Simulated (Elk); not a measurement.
# Eigenvalues along a path: a virtual crystal with nuclear charges 72.00, 5.75

```
cell (Å)
  0.0000 2.1154 2.1154
  2.1154 0.0000 2.1154
  2.1154 2.1154 0.0000
atom  nuclear charge  fractional position
  1  72.00  0.0000 0.0000 0.0000
  2  5.75  0.5000 0.5000 0.5000
```

The cell is a prototype at a set volume, not relaxed; it needn't be the stable phase.

Computed with Elk 11.2.3 (with local patches); functional PBE, scalar-relativistic. Settings: a Γ-centred 12×12×12 k mesh, Fermi–Dirac smearing of 0.054 eV, R·Kmax = 7.5, lmax = 8, sphere radii Hf 1.90, Z=5.75 1.90 bohr, no spin polarisation. Methods: all-electron APW+lo with Dirac cores.

This run: nuclear charges 72 and 5.75.

Fractional nuclear charges stand for the mean of neighbouring elements (virtual-crystal approximation).

Spin–orbit coupling is left out of the bands (the Dirac cores keep it), which matters for the heavy atoms. Elk's basis wasn't converged run by run.

Path points, in fractions of the reciprocal vectors: Γ (0.000, 0.000, 0.000), X (0.500, 0.000, 0.500), U (0.625, 0.250, 0.625), K (0.375, 0.375, 0.750), L (0.500, 0.500, 0.500), W (0.500, 0.250, 0.750). The distance column jumps between branches of the path. Levels in eV from the Fermi level; bands 5 to 20, counted from the lowest band of the run. The gap is zero.

```
# k(1/Å) point b5 b6 b7 b8 b9 b10 b11 b12 b13 b14 b15 b16 b17 b18 b19 b20
0.000 Γ -12.64 -9.42 -9.42 -9.42 -9.36 -9.18 -9.18 -9.18 1.76 1.76 1.76 2.36 2.36 2.36 4.77 4.77
0.212 - -12.37 -9.42 -9.42 -9.42 -9.36 -9.19 -9.19 -9.19 0.56 1.10 1.10 1.41 3.39 3.39 4.89 6.69
0.424 - -11.63 -9.41 -9.39 -9.39 -9.32 -9.21 -9.20 -9.20 -1.68 0.57 0.59 0.59 4.97 4.97 5.22 9.07
0.636 - -10.76 -9.35 -9.35 -9.32 -9.31 -9.22 -9.22 -9.21 -3.30 -0.41 0.43 0.43 5.75 6.72 6.72 10.73
0.849 - -10.31 -9.33 -9.33 -9.28 -9.24 -9.24 -9.23 -9.14 -3.81 -1.30 0.57 0.57 6.38 8.32 8.32 11.97
1.061 - -10.36 -9.32 -9.32 -9.25 -9.24 -9.24 -9.24 -9.13 -3.03 -2.00 0.90 0.90 7.01 9.35 9.35 13.14
1.273 - -10.58 -9.32 -9.32 -9.27 -9.24 -9.24 -9.22 -9.22 -2.44 -1.77 1.25 1.25 7.50 9.64 9.64 14.18
1.485 X -10.69 -9.32 -9.32 -9.27 -9.26 -9.22 -9.22 -9.19 -2.58 -1.15 1.40 1.40 7.68 9.64 9.64 13.48
1.660 - -10.56 -9.33 -9.32 -9.25 -9.25 -9.22 -9.20 -9.19 -2.61 -1.24 0.90 1.41 8.41 9.46 9.55 13.58
1.835 - -10.23 -9.34 -9.30 -9.26 -9.26 -9.22 -9.20 -9.13 -2.83 -1.47 -0.14 1.67 8.91 9.27 10.11 13.48
2.010 U -9.88 -9.35 -9.28 -9.27 -9.26 -9.23 -9.20 -8.86 -3.46 -1.77 -1.22 2.57 8.10 8.81 12.23 12.94
2.920 K -9.88 -9.35 -9.28 -9.27 -9.26 -9.23 -9.20 -8.86 -3.46 -1.77 -1.22 2.57 8.10 8.81 12.23 12.94
3.116 - -9.70 -9.33 -9.27 -9.27 -9.27 -9.22 -9.20 -8.25 -4.48 -2.18 -2.08 4.34 6.99 8.11 12.03 14.65
3.313 - -9.65 -9.32 -9.29 -9.27 -9.26 -9.22 -9.21 -7.76 -5.26 -2.76 -2.25 5.82 6.51 7.30 10.97 14.78
3.510 - -9.68 -9.31 -9.31 -9.27 -9.25 -9.25 -9.20 -8.24 -4.88 -2.88 -2.18 4.70 6.43 7.93 9.99 13.17
3.707 - -9.93 -9.33 -9.31 -9.30 -9.28 -9.24 -9.20 -9.09 -3.71 -2.51 -1.81 3.70 5.58 6.98 9.00 13.70
3.904 - -10.80 -9.39 -9.36 -9.35 -9.31 -9.23 -9.21 -9.19 -2.26 -1.68 -1.14 2.88 4.77 5.28 7.84 11.54
4.101 - -11.74 -9.42 -9.39 -9.39 -9.35 -9.20 -9.20 -9.19 -0.70 -0.41 -0.21 2.26 3.83 3.98 6.64 8.81
4.298 - -12.40 -9.42 -9.42 -9.41 -9.36 -9.19 -9.19 -9.18 0.82 0.88 1.17 1.89 2.86 3.12 5.44 6.29
4.495 Γ -12.64 -9.42 -9.42 -9.42 -9.36 -9.18 -9.18 -9.18 1.76 1.76 1.76 2.36 2.36 2.36 4.77 4.77
4.709 - -12.36 -9.42 -9.41 -9.41 -9.35 -9.18 -9.18 -9.18 0.54 0.98 0.98 2.35 2.35 3.20 6.09 6.09
4.924 - -11.59 -9.42 -9.37 -9.37 -9.33 -9.21 -9.21 -9.16 -1.06 -0.49 -0.49 3.04 3.04 3.91 8.39 8.39
5.138 - -10.53 -9.38 -9.34 -9.34 -9.30 -9.24 -9.24 -9.18 -2.61 -1.77 -1.77 4.16 4.16 4.56 10.90 10.90
5.352 - -9.74 -9.30 -9.30 -9.27 -9.25 -9.25 -9.18 -8.94 -4.01 -2.74 -2.74 5.47 5.55 5.55 12.90 13.37
5.567 - -9.65 -9.29 -9.29 -9.25 -9.22 -9.22 -9.18 -7.84 -5.24 -3.34 -3.34 6.83 6.90 6.90 10.93 15.40
5.781 L -9.64 -9.30 -9.30 -9.25 -9.21 -9.21 -9.18 -7.01 -6.08 -3.54 -3.54 7.51 7.51 8.43 9.00 16.49
5.956 - -9.62 -9.29 -9.29 -9.23 -9.21 -9.21 -9.19 -6.79 -6.41 -3.42 -3.26 6.84 7.42 8.27 9.96 16.04
6.131 - -9.64 -9.30 -9.29 -9.23 -9.22 -9.21 -9.21 -7.10 -6.18 -3.06 -2.76 6.03 6.82 8.29 11.54 15.22
6.306 - -9.66 -9.32 -9.28 -9.25 -9.24 -9.23 -9.20 -7.78 -5.33 -2.55 -2.38 5.54 5.96 8.65 13.02 14.04
6.481 - -9.69 -9.33 -9.28 -9.27 -9.25 -9.23 -9.20 -8.29 -4.38 -2.20 -2.11 5.34 5.35 9.12 12.63 13.46
6.656 - -9.74 -9.34 -9.28 -9.28 -9.25 -9.24 -9.19 -8.60 -3.50 -2.16 -2.01 5.23 5.32 9.53 11.37 13.29
6.831 W -9.75 -9.33 -9.25 -9.25 -9.23 -9.23 -9.17 -8.69 -3.01 -2.16 -2.16 5.33 5.33 9.68 10.85 13.20
7.017 - -9.87 -9.34 -9.31 -9.27 -9.26 -9.23 -9.20 -8.87 -2.43 -2.41 -1.84 3.81 6.93 9.67 10.52 13.35
7.202 - -10.19 -9.33 -9.32 -9.27 -9.26 -9.22 -9.20 -9.11 -2.55 -1.50 -1.02 2.55 8.35 9.65 9.65 13.61
7.388 - -10.54 -9.33 -9.32 -9.26 -9.25 -9.22 -9.20 -9.19 -2.59 -1.25 0.58 1.70 8.41 9.32 9.65 13.60
7.574 X -10.69 -9.32 -9.32 -9.27 -9.26 -9.22 -9.22 -9.19 -2.58 -1.15 1.40 1.40 7.68 9.64 9.64 13.48
```

Cost: the Elk run behind this (2 atoms in its input) took 23 s of wall time on one thread of Intel Xeon 6975P-C (Granite Rapids). The command was `OMP_NUM_THREADS=1 elk`. The host was shared with other jobs, which can slow a run.
